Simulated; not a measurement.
The elements of this relaxed trial crystal are hidden behind letters.

```
lattice vectors (Å)
   0.0000    4.1772    4.1772
   4.1772    0.0000    4.1772
   4.1772    4.1772    0.0000
fractional positions
X 0.7500 0.7500 0.7500
Z 0.0000 0.0000 0.0000
```

All numbers below come from DFT PBE, scalar-relativistic, plane waves, PAW. Plane waves to 420 eV, a 12×12×12 mesh through Γ for the 2-atom cell and 0.10 eV Gaussian smearing; no spin polarisation.

* Space group: F-43m (No. 216)
* Conventional cell: a = 8.354 Å
* Volume per atom: 72.89 Å³
* Density: 3.26 g/cm³
* Energy over the elements: +0.05 eV/atom
* Gap on the 12×12×12 mesh of the 2-atom cell: 0 eV (a metal)

Energies are uncorrected and count from the elements' standard states at the same level.

Problem. X is an s-block element of period 5 and Z is a d-block element of period 6. Which elements are they?

Solution. X = Rb, Z = Hg, so the formula is RbHg, here in the zinc blende type. Density times volume gives a mean mass of 3.26 × 72.89/1.6605 = 143.1 u per atom, and this set has 143.0 u. Among the elements that the hints allow, only these give it. Rb is surrounded by 4 Hg at 3.62 Å; Hg has 4 Rb at 3.62 Å.

Spin–orbit coupling, which can matter for Hg, is left out. The cell is a metal run without spin; a magnetic state may lie lower. Symmetry constrained the relaxation, so the result can be a saddle point. Another cell of RbHg relaxed alike, in Fd-3m, lies 182 meV/atom lower, so this cell isn't the stable form at this level.

Wall-clock times, where recorded: PBE single point (2 atoms), 2.3 s; PBE cell relaxation (3 runs, 2 to 4 atoms), 29 s to 2.4 min each. They ran on one thread of Arm Neoverse N1. Launch command: `dft run input.yaml --threads 1 --pin off --max-ram 2560MiB --backend cpu --events-out ev --progress --plain --runs-dir out`. The times give a sense of scale, and aren't a controlled comparison. The hosts were shared, and the program was a development build.
